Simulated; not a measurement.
Geometry optimisation: input, command and trajectory.

```yaml
crystal:
  lattice:
    - [4.5320118829, 0.0, 0.0]
    - [0.0, 4.5320118829, 0.0]
    - [0.0, 0.0, 2.9190733917]
  atoms:
    - { symbol: Cr, position: [0.306, 0.306, 0.0] }
    - { symbol: Cr, position: [0.194, 0.806, 0.5] }
    - { symbol: Cr, position: [0.694, 0.694, 0.0] }
    - { symbol: Cr, position: [0.806, 0.194, 0.5] }
    - { symbol: C, position: [0.0, 0.0, 0.0] }
    - { symbol: C, position: [0.5, 0.5, 0.5] }
basis:
  ecutwfc: 420
kpoints:
  mp_grid: { grid: [4, 4, 6] }
hamiltonian:
  xc: pbe
scf:
  occupations: { method: gaussian, width: 0.1 }
  lower_state_search: "off"
output:
  forces: true
  stress: true
  eigenvalues: true
relax:
  adjacent_minimum: "off"
  f_tol: 0.04
  max_steps: 70
  cell: { stress_tol: 0.4 }
```

```bash
dft run input.yaml --threads 1 --pin off --max-ram 2560MiB --backend cpu --events-out ev --progress --plain --runs-dir out
```

The calculation used DFT PBE, scalar-relativistic, plane waves, PAW.

Of 5 frames 5 are shown, positions in Å and forces in eV/Å; the SCF threshold varies from step to step. Steps run on the plane waves of an earlier cell, with a Pulay correction in the pressure. The basis is chosen afresh for the last frame, the zero of the energies, and at times for earlier ones too; energy and pressure step there, also at an unchanged geometry.

```xyz
6
Lattice="4.5320 0.0000 0.0000 0.0000 4.5320 0.0000 0.0000 0.0000 2.9191" Properties=species:S:1:pos:R:3:forces:R:3 pbc="T T T" step=1 free_energy_over_end_meV_per_atom=37.20 pressure_GPa=6.11
Cr    1.3868    1.3868    0.0000   -0.8250   -0.8250    0.0000
Cr    0.8792    3.6528    1.4595    0.8250   -0.8250    0.0000
Cr    3.1452    3.1452    0.0000    0.8250    0.8250    0.0000
Cr    3.6528    0.8792    1.4595   -0.8250    0.8250    0.0000
C     0.0000    0.0000    0.0000    0.0000    0.0000    0.0000
C     2.2660    2.2660    1.4595    0.0000    0.0000    0.0000
6
Lattice="4.5971 0.0000 0.0000 0.0000 4.5971 0.0000 0.0000 0.0000 2.8649" Properties=species:S:1:pos:R:3:forces:R:3 pbc="T T T" step=2 free_energy_over_end_meV_per_atom=8.35 pressure_GPa=2.04
Cr    1.3877    1.3877    0.0000   -0.3961   -0.3961    0.0000
Cr    0.9108    3.6863    1.4324    0.3961   -0.3961    0.0000
Cr    3.2093    3.2093    0.0000    0.3961    0.3961    0.0000
Cr    3.6863    0.9108    1.4324   -0.3961    0.3961    0.0000
C     0.0000    0.0000    0.0000    0.0000    0.0000    0.0000
C     2.2985    2.2985    1.4324    0.0000    0.0000    0.0000
6
Lattice="4.6554 0.0000 0.0000 0.0000 4.6554 0.0000 0.0000 0.0000 2.7999" Properties=species:S:1:pos:R:3:forces:R:3 pbc="T T T" step=3 free_energy_over_end_meV_per_atom=1.27 pressure_GPa=0.38
Cr    1.3851    1.3851    0.0000    0.0518    0.0518    0.0000
Cr    0.9427    3.7128    1.4000   -0.0518    0.0518    0.0000
Cr    3.2704    3.2704    0.0000   -0.0518   -0.0518    0.0000
Cr    3.7128    0.9427    1.4000    0.0518   -0.0518    0.0000
C     0.0000    0.0000    0.0000    0.0000    0.0000    0.0000
C     2.3277    2.3277    1.4000    0.0000    0.0000    0.0000
6
Lattice="4.6421 0.0000 0.0000 0.0000 4.6421 0.0000 0.0000 0.0000 2.8214" Properties=species:S:1:pos:R:3:forces:R:3 pbc="T T T" step=4 free_energy_over_end_meV_per_atom=0.49 pressure_GPa=-0.01
Cr    1.3853    1.3853    0.0000   -0.0263   -0.0263    0.0000
Cr    0.9358    3.7064    1.4107    0.0263   -0.0263    0.0000
Cr    3.2568    3.2568    0.0000    0.0263    0.0263    0.0000
Cr    3.7064    0.9358    1.4107   -0.0263    0.0263    0.0000
C     0.0000    0.0000    0.0000    0.0000    0.0000    0.0000
C     2.3211    2.3211    1.4107    0.0000    0.0000    0.0000
6
Lattice="4.6421 0.0000 0.0000 0.0000 4.6421 0.0000 0.0000 0.0000 2.8214" Properties=species:S:1:pos:R:3:forces:R:3 pbc="T T T" step=5 free_energy_over_end_meV_per_atom=0.00 pressure_GPa=0.07
Cr    1.3853    1.3853    0.0000   -0.0266   -0.0266    0.0000
Cr    0.9358    3.7064    1.4107    0.0266   -0.0266    0.0000
Cr    3.2568    3.2568    0.0000    0.0266    0.0266    0.0000
Cr    3.7064    0.9358    1.4107   -0.0266    0.0266    0.0000
C     0.0000    0.0000    0.0000    0.0000    0.0000    0.0000
C     2.3211    2.3211    1.4107    0.0000    0.0000    0.0000
```

The start puts this composition into another compound's structure type, which needn't suit it. At the end the space group is P4_2/mnm (tolerance 0.05 Å).

Time: 19 s on 1 thread of Arm Neoverse V1 (shared host), peak memory 0.35 GiB.

The k mesh is coarse. Spin polarisation was left out, and a magnetic state may lie lower.